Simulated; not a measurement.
## Two states of CrClO

```
Cr O Cl
1.0
     3.71822   -0.08321    0.00949
    -0.06962    2.95659    0.03723
     0.02054    0.09631    7.90523
Cr O Cl
2 2 2
Direct
  0.28315 0.27142 0.10392
  0.76745 0.71696 0.90482
  0.22185 0.82235 0.98180
  0.73670 0.25409 0.05873
  0.25615 0.75535 0.33744
  0.76777 0.30494 0.68090
```

Level: r2SCAN; 500 eV; 5×6×3 (shifted by 0, 0, 0.5 steps) mesh; fermi-dirac occupations (width 0.1 eV); the program, fixed geometry.

State A: Cr1 up, Cr2 up (collinear spin). State B: Cr1 up, Cr2 down (collinear spin).

Compare the two self-consistent states.

State B is lower by 22.3 meV an atom at zero smearing.

```tsv
state	free energy (meV/atom)	largest moment in a small sphere (μB)	net moment (μB/cell)	gap on mesh (eV)	pressure (GPa)	largest force (eV/Å)
A	22.3	2.28	6.00	1.16	28.6	9.77
B	0.0	2.12	0.00	1.45	27.0	9.24
```

Origin: a cell with some sites substituted, so it need not be a known compound. Caveats: an odd or shifted mesh can miss the band edges, so this level's true gap may be smaller; atoms or cell far from equilibrium.

Of two timed runs behind this (inputs of 6 atoms), the shorter took 40 s of wall time and the longer 42 s, on one thread (processor not recorded). The program was a development build.
